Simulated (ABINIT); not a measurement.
Set up this calculation in ABINIT 10.8.3 (patched build), as the native input.

- Task: equation of state
- Functional: PBE
- Potentials or basis: JTH PAW PBE v2.0
- Cutoff: 599 eV
- k mesh: 9 × 9 × 9
- Occupations: fermi-dirac, width 0.05 eV
- Spin: no spin polarisation
- Fine-grid cutoff: 1197.3 eV

PdAu:

```
CELL_PARAMETERS angstrom
0.00000 2.43460 2.43460
2.43460 0.00000 2.43460
2.43460 2.43460 0.00000
ATOMIC_POSITIONS crystal
Pd 0.00000 0.00000 0.00000
Au 0.50000 0.50000 0.50000
```

The cell was built by a generator and needn't be a form met in nature.

These files were run (other wordings do the same):

run.abi

```
# Datasets: one volume each
ndtset 7
getwfk -1
scalecart1 3*0.9795861087
scalecart2 3*0.9864848297
scalecart3 3*0.9932883884
scalecart4 3*1.0000000000
scalecart5 3*1.0066227096
scalecart6 3*1.0131594038
scalecart7 3*1.0196128224

# Pseudopotentials
pp_dirpath "./"
pseudos "Pd.GGA_PBE-JTH.xml, Au.GGA_PBE-JTH.xml"

# Structure
acell 6.5064015621 6.5064015621 6.5064015621
rprim
     0.0000000000     0.7071067812     0.7071067812
     0.7071067812     0.0000000000     0.7071067812
     0.7071067812     0.7071067812     0.0000000000
ntypat 2
znucl 46 79
natom 2
typat 1 2
xred
     0.0000000000     0.0000000000     0.0000000000
     0.5000000000     0.5000000000     0.5000000000

# Plane-wave basis
ecut 22.0
pawecutdg 44.0
pawxcdev 0
pawovlp 30

# k points
kptopt 1
ngkpt 9 9 9
nshiftk 1
shiftk 0.0 0.0 0.0

# Exchange and correlation
ixc 11

# Bands and occupations
nband 19
occopt 3
tsmear 0.00183747

# SCF cycle
nstep 100
tolvrs 1.0e-9

# Output
iomode 3
prtwf 1
prtden 0
prteig 0
prtebands 0
enunit 2
```

Potentials or basis: JTH PAW PBE v2.0.

Run with:

```bash
$ abinit run.abi > log 2>&1
```

Results of the run:

```yaml
Equilibrium_volume: outside the volumes run
```

Caveat: the atomic spheres overlap.

Run time: 6.7 min on 1 thread of Arm Neoverse V1, with other jobs on the host, peak memory 0.17 GiB.
